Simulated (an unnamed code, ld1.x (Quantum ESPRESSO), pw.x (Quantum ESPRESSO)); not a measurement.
# Equation-of-state test of one TM potential (molybdenum (Mo))

molybdenum (Mo), norm-conserving Troullier–Martins (Kleinman–Bylander form), made with ld1.x (Quantum ESPRESSO) 7.5 (PBEsol, scalar-relativistic). Core [Kr], reference 4d5 5s1 5p0. Waves: 5p (bound, empty): rc 3.65 bohr; 4d (bound): rc 2.35 bohr; 5s (bound): rc 2.50 bohr. Local part: the s channel. Core correction: Bessel-smoothed model core inside 2.25 bohr.

Crystal test: fcc Mo in pw.x 7.5, no spin, 14³ k-points, Fermi–Dirac smearing 0.01 Ry, cutoffs 50/200 Ry. The reference is all-electron LAPW (unnamed code) with the same functional, mesh and smearing; V0 and B0 come from Birch–Murnaghan fits to the pressures at five volumes. Errors are pseudo minus all-electron; Δ is the rms difference of the E(V) curves that follow from these fits, minima aligned, over ±6 % about the mean V0. Mesh and smearing are coarse, so the numbers serve the comparison and aren't converged zero-temperature values; the lattice is a test structure that the element need not adopt.

All-electron: a0 = 3.963 Å (V0 = 15.56 Å³/atom), B0 = 253.7 GPa.

Q: How far does the potential miss the all-electron equation of state?

A: mean pressure error (GPa): +13.32; a0 (Å): 4.026; a0 error (%): +1.59; B0 error (%): -0.9; Δ (meV/atom): 41.9. The largest radius (3.65 bohr) exceeds half the bond length (2.65 bohr), so the spheres overlap, which is one possible source of error among others. This is a poor potential for the solid.

```
V (Å³/atom)  P all-electron (GPa)  P pseudo (GPa)
     14.770                 14.63           30.70
     15.158                  6.95           21.48
     15.547                  0.18           13.34
     15.936                 -5.80            6.15
     16.324                -11.08           -0.19
```

Q: At the middle volume, how do free energy and pressure move when the wave cutoff is lowered (ecutrho kept at four times it)?

A:

```csv
cutoff (Ry),shift of F (meV/atom),shift of P (GPa)
22,+2365.9,-97.96
30,+125.6,-10.27
40,+1.2,-0.03
```

The run at the middle volume (104 k-points, 9 iterations) took about 7.8 s on one core of a shared host (Neoverse-V1, 32 threads, 247 GiB, load 9).
